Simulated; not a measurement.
Relaxing lutetium (beta-Sn type)

Theory: DFT, LDA (PW92), plane waves (420 eV) with PAW, scalar-relativistic. (PAW data from PBE, frozen cores regenerated.)

k-point mesh 11×11×7, Fermi-Dirac smearing 0.1 eV, no spin polarisation. Cell and atoms relax.

Starting structure:

```yaml
crystal:
  lattice:
    - [-3.0496157939, 3.0496157939, 1.6650902234]
    - [3.0496157939, -3.0496157939, 1.6650902234]
    - [3.0496157939, 3.0496157939, -1.6650902234]
  atoms:
    - { symbol: Lu, position: [0.0, 0.0, 0.0] }
    - { symbol: Lu, position: [0.75, 0.25, 0.5] }
hamiltonian:
  xc: lda
  pseudopotentials:
    kind: paw
    paw:
      Lu: "pseudopotentials/Lu.paw"
basis:
  ecutwfc: 420
  fft_grid_basis: typed
kpoints:
  mp_grid: { grid: [11, 11, 7], shift: [0, 0, 0] }
magnetization:
  spin_polarized: false
scf:
  occupations: { method: fermi_dirac, width: 0.1 }
relax:
  max_steps: 60
  f_tol: 0.01
  cell: {}
```

Task: What cell does the relaxation end in?

Result: P6_3/mmc with a = 3.380 Å, c = 5.259 Å (c/a = 1.556); 26.02 Å³ per atom against 30.97 at the start (-16.0 %).

The cell has left the beta-Sn structure type; it ends in P6_3/mmc.

Task: How much energy does the relaxation gain?

Result: 585.0 meV per atom.

The k-point mesh keeps fewer symmetry operations than the starting structure has, so the cell can leave it.

The run behind this (2 atoms in its input) took 8.8 min on 2 threads (processor not recorded). The program was a development build.
